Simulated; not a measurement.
# GeAs4 under compression: one row to predict

It was reached by relaxing an invented guess, and it needn't be the stable form of this composition.

Theory: DFT PBE, scalar-relativistic, plane waves, PAW. The final run on the 10-atom cell used 420 eV, a Γ-centred 12×12×2 mesh, 0.10 eV smearing and no spin polarisation.

```cif
data_structure
_symmetry_space_group_name_H-M 'P 1'
_symmetry_Int_Tables_number 1
_cell_length_a 3.8323
_cell_length_b 3.8323
_cell_length_c 18.3156
_cell_angle_alpha 90.000
_cell_angle_beta 90.000
_cell_angle_gamma 120.000
_cell_volume 232.95
loop_
_atom_site_label
_atom_site_type_symbol
_atom_site_fract_x
_atom_site_fract_y
_atom_site_fract_z
_atom_site_occupancy
Ge1 Ge 0.00000 0.00000 0.06807 1
Ge2 Ge 0.00000 0.00000 0.93193 1
As1 As 0.66667 0.33333 0.87037 1
As2 As 0.33333 0.66667 0.12963 1
As3 As 0.66667 0.33333 0.27021 1
As4 As 0.00000 0.00000 0.34052 1
As5 As 0.33333 0.66667 0.46505 1
As6 As 0.66667 0.33333 0.53495 1
As7 As 0.33333 0.66667 0.72979 1
As8 As 0.00000 0.00000 0.65948 1
```

The cell was set to several volumes, with shape and atoms relaxed at each where symmetry leaves them free. Pressure is positive in compression, and energies count from the lowest row. No row has a gap on its mesh.

```tsv
row	V (Å³/atom)	P (GPa)	ΔE (meV/atom)
1	20.499	6.17	42.4
2	21.198	?	?
3	21.897	2.11	7.7
4	22.596	0.80	1.5
5	23.295	0.02	0.0
6	23.994	-0.17	0.3
7	24.693	-0.21	1.2
8	25.624	-0.23	2.5
```

Task: Find B = −V·ΔP/ΔV from rows 4 and 6 and from rows 1 and 3, and from the two its slope B′ and its value B0 at zero pressure.

Result: Rows 4 and 6 give −(22.596 + 23.994)/2 × (-0.17 − (0.80))/(23.994 − 22.596) = 16.2 GPa at a mean pressure of 0.32 GPa. Rows 1 and 3 give −(20.499 + 21.897)/2 × (2.11 − (6.17))/(21.897 − 20.499) = 61.6 GPa at a mean pressure of 4.14 GPa. So B′ = (61.6 − 16.2)/(4.14 − (0.32)) = 11.88 and B0 = 16.2 − 11.88 × (0.32) = 12.4 GPa. A third-order Birch–Murnaghan fit to all the energies gives B0 = 14.0 GPa and B′ = 26.3.

Task: Estimate the pressure and energy of row 2.

Result: From row 5, V0 = 23.295 × (1 + (0.02)/12.4) = 23.333 Å³/atom. Murnaghan's form P = (B0/B′)·[(V0/V)^B′ − 1] gives (12.4/11.88) × [(23.333/21.198)^11.88 − 1] = 2.22 GPa; the computed pressure is 3.90 GPa, so the estimate is off by -1.68 GPa. The work of compression from row 3, with the mean of the two pressures, gives ΔE = 7.7 + (2.22 + 2.11)/2 × (21.897 − 21.198)/160.2 × 1000 = 17.1 meV/atom (1 eV/Å³ = 160.2 GPa); the computed value is 20.6 meV/atom.

Weakly bound directions are ill-defined at this level, which has no dispersion term. All volumes keep the k mesh of the relaxed cell. A later test with randomly moved atoms came back to the same energy, though modes that don't fit the test's cell weren't probed.

The estimate fails because the stiffness rises too unevenly for one B0 and B′. At row 2 it gives 2.22 GPa, barely above the 2.11 GPa already computed at the larger volume of row 3, whereas the computed value is 3.90 GPa. The energy suffers less, since it starts from row 3's computed value and averages in that row's pressure.

The relaxed cell stacks buckled arsenic bilayers with As–Ge–Ge–As slabs, covalently bonded within and separated by wider gaps. Compression probably closes these gaps first, then meets growing repulsion between arsenic lone pairs and the stiffer covalent network. The soft start may reflect this layering, missing dispersion attraction, or both. On expansion the tension nearly levels off, as expected for layers being drawn apart.

B0 and B′ therefore describe the chosen volume range more than a material constant, and the fit's still larger B′ of 26.3 points the same way. The cell shape at each volume would show whether the stacking axis really takes up most of the early compression.

Wall-clock times with 10 atoms in the input, where recorded: PBE cell relaxation (2 runs), 26 s to 4.4 min each; PBE fixed-volume relaxation (7 runs), 2.4 to 3.7 min each. They ran on one thread of Intel Xeon Platinum 8488C (Sapphire Rapids). Launch command: `dft run input.yaml --threads 1 --pin off --max-ram 2560MiB --backend cpu --events-out ev --progress --plain --runs-dir out`. Each time covers all that its run computed. The hosts were shared, so the times are rough. The program was a development build.
